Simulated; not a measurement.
# RbCrF3, perovskite type: from the start to rest, part 2 of 2

The start is RbCrF3, perovskite type, a structure type of another compound, with these elements put in. Where does it settle when we relax cell and atoms, and what is it like there?

DFT, r2SCAN, with U_eff = 4.79 eV on Cr d, collinear spin, plane waves, PAW. Relaxing cell and atoms.

## Step 5: States by energy

States per cell by energy window, from dos.tsv and pdos.tsv (tetrahedra; eV from the Fermi level):

```
from    to  total    up  down  Cr d   F p
-5.5  -5.0   6.67  2.66  4.02  0.18  6.34
-5.0  -4.5   0.54  0.53  0.00  0.38  0.15
-4.5  -4.0   2.00  2.00  0.00  1.37  0.60
-4.0  -3.5   2.40  2.40  0.00  1.62  0.72
-3.5  -3.0   1.22  1.22  0.00  0.87  0.30
-3.0  -2.5   0.60  0.60  0.00  0.46  0.10
-2.5  -2.0   0.56  0.56  0.00  0.39  0.15
-2.0  -1.5   0.48  0.48  0.00  0.31  0.16
-1.5  -1.0   0.11  0.11  0.00  0.06  0.04
-1.0  -0.5   0.00  0.00  0.00  0.00  0.00
-0.5   0.0   0.00  0.00  0.00  0.00  0.00
 0.0   0.5   0.00  0.00  0.00  0.00  0.00
 0.5   1.0   0.00  0.00  0.00  0.00  0.00
 1.0   1.5   0.12  0.12  0.00  0.11  0.00
 1.5   2.0   0.70  0.70  0.00  0.60  0.04
 2.0   2.5   0.74  0.74  0.00  0.59  0.07
 2.5   3.0   0.57  0.53  0.03  0.34  0.07
 3.0   3.5   0.31  0.18  0.13  0.06  0.02
```

On the mesh the valence top lies at -1.22 eV and the conduction bottom at 1.22 eV on this scale.

## Step 6: Who holds the electrons, and the spin

Gathered by element (positive charge: electrons given up): Löwdin charges also hold the electrons that the projection spills.

```
element  atoms  Bader charge (e)  Bader volume (Å³)  Löwdin charge (e)  Bader moment, size (μB)
     Cr      2             +1.66               10.2              +1.37                     3.76
      F      6    -0.88 to -0.84       14.1 to 14.9     -0.73 to -0.64             0.07 to 0.09
     Rb      2             +0.90               23.2              +0.86                     0.01
```

The Löwdin projection spills 0.4 % of the electrons and depends on the orbitals chosen; where it disagrees with Bader's partition, neither is an observable.

Occupation eigenvalues of the Hubbard shells:

```
atom  shell  spin               eigenvalues
 Cr1      d    up  0.13 0.98 0.99 0.99 0.99
 Cr1      d  down  0.03 0.03 0.04 0.06 0.10
 Cr2      d    up  0.13 0.98 0.99 0.99 0.99
 Cr2      d  down  0.03 0.03 0.04 0.06 0.10
```

The main site moments: Cr1 up, Cr2 up.

## Step 7: Maps of the fields

Maps in the plane spanned by a and b at height 0.000 along c (axes of the input's cell), one cell: a runs left to right (12 points from zero), b bottom to top (14 points), 90° apart. These are the smooth PAW fields, not the true ones near the nuclei.

Valence density. Values in e/Å³, 14 rows by 12 columns:
```
13.40  7.48  1.19  0.32  0.95  4.23  8.12  4.21  0.95  0.32  1.20  7.52
 2.96  1.72  0.40  0.18  0.36  0.96  1.49  0.95  0.35  0.18  0.40  1.73
 0.39  0.30  0.15  0.09  0.11  0.20  0.26  0.20  0.11  0.09  0.15  0.30
 0.36  0.28  0.14  0.07  0.05  0.05  0.06  0.05  0.05  0.07  0.14  0.28
 1.59  1.01  0.35  0.10  0.04  0.02  0.02  0.02  0.04  0.10  0.35  1.01
 8.04  4.31  0.89  0.18  0.05  0.02  0.02  0.02  0.05  0.18  0.90  4.34
14.00  7.76  1.32  0.23  0.05  0.02  0.01  0.02  0.05  0.23  1.33  7.80
 7.82  4.19  0.88  0.18  0.05  0.02  0.02  0.02  0.05  0.18  0.88  4.22
 1.52  0.98  0.34  0.10  0.04  0.02  0.02  0.02  0.04  0.10  0.34  0.98
 0.35  0.27  0.14  0.07  0.05  0.05  0.06  0.05  0.05  0.07  0.14  0.27
 0.40  0.30  0.15  0.09  0.12  0.21  0.27  0.21  0.12  0.09  0.15  0.31
 3.10  1.81  0.41  0.18  0.37  0.99  1.56  0.99  0.36  0.18  0.41  1.82
13.70  7.66  1.21  0.33  0.97  4.35  8.34  4.33  0.96  0.33  1.22  7.70
23.00 12.40  1.77  0.41  1.43  7.52 14.00  7.48  1.42  0.41  1.80 12.50
```

ELF. Values, 14 rows by 12 columns:
```
0.87 0.79 0.29 0.07 0.74 0.79 0.72 0.79 0.74 0.06 0.30 0.79
0.59 0.53 0.19 0.07 0.51 0.78 0.81 0.78 0.51 0.07 0.19 0.53
0.12 0.11 0.08 0.05 0.15 0.47 0.58 0.47 0.15 0.05 0.08 0.11
0.25 0.22 0.13 0.04 0.02 0.06 0.12 0.06 0.02 0.04 0.13 0.22
0.79 0.76 0.57 0.20 0.02 0.01 0.01 0.01 0.02 0.20 0.57 0.76
0.69 0.79 0.77 0.47 0.07 0.01 0.00 0.01 0.07 0.47 0.77 0.79
0.40 0.72 0.81 0.55 0.10 0.01 0.00 0.01 0.10 0.55 0.81 0.72
0.70 0.80 0.77 0.47 0.07 0.01 0.00 0.01 0.07 0.47 0.77 0.80
0.79 0.75 0.56 0.19 0.02 0.01 0.01 0.01 0.02 0.20 0.56 0.75
0.23 0.20 0.12 0.04 0.02 0.07 0.13 0.07 0.02 0.04 0.12 0.20
0.13 0.12 0.08 0.05 0.16 0.48 0.59 0.48 0.16 0.05 0.08 0.12
0.60 0.54 0.20 0.07 0.52 0.78 0.81 0.78 0.52 0.07 0.20 0.54
0.87 0.79 0.29 0.07 0.74 0.79 0.71 0.79 0.74 0.06 0.30 0.80
0.95 0.88 0.31 0.07 0.78 0.70 0.39 0.70 0.78 0.06 0.31 0.88
```

Atoms within 0.2 Å of the plane, in fractions of a and b: Cr at (1.00, 0.00), F at (0.50, 0.00), F at (1.00, 0.50).

Along short contacts, where the density is least:

```
contact  length (Å)  minimum at (fraction)  density (e/Å³)   ELF
 Cr1–F3       2.029   deep in a PAW sphere               –     –
 Rb9–F6       2.902                   0.53           0.092  0.03
```

## Step 8: Outcome

What follows sums up all 2 parts.

```
                            quantity                                                                      value
                               moves                                                                         10
                       energy gained                                                              29.4 meV/atom
                        largest move                                                                     0.00 Å
space group (0.01 Å), before / after                                                               Pm-3m / Pmmm
                                cell  a = 4.059 Å, b = 4.555 Å, c = 8.300 Å, α = 90.00°, β = 90.00°, γ = 90.00°
                              volume                                                     15.35 Å³/atom (-4.4 %)
                 pressure at the end                                                                   0.01 GPa
                          gap (mesh)                                                          2.44 eV, indirect
                    least direct gap                                                                    2.75 eV
     gap on the mesh, spin up / down                                                             2.44 / 7.40 eV
                       Bader charges                                     Cr +1.66, F -0.88 to -0.84, Rb +0.90 e
                          net moment                                                           8.00 μB per cell
                      largest moment                                                3.76 μB on Cr (Bader basin)
```

The volume shrank by 4.4 %, and the atoms end where they began within the cell; the energy fell by 29.4 meV per atom. The shape changed more than that tells: the edges moved by -6, +6, -4 %. Within 0.01 Å the space group went from Pm-3m to Pmmm. It is gapped: 2.44 eV, with the least direct gap at 2.75 eV; within 0.7 eV of the edges the states project mainly on Cr d (64 %) and F p (33 %) below and Cr d (86 %) above. Cr loses most charge (+1.66 e on average) and F gains most (-0.85 e). At the density minimum between Rb and F (2.90 Å) the ELF is 0.03 and the density 0.09 e/Å³, a closed-shell (ionic or weak) contact.

Caveats: the program displaced the start to leave a saddle point; one start, so the state may not be the lowest.

Cost: the run behind this (10 atoms in its input) took 45 min (wall time) on 2 threads of Arm Neoverse V1, with a peak memory of 1.6 GiB. Command: `dft run input.yaml --threads 2 --pin off --max-ram 4096MiB --backend cpu --events-out ev --progress --plain --runs-dir out`. The host was shared, and the program was a development build.
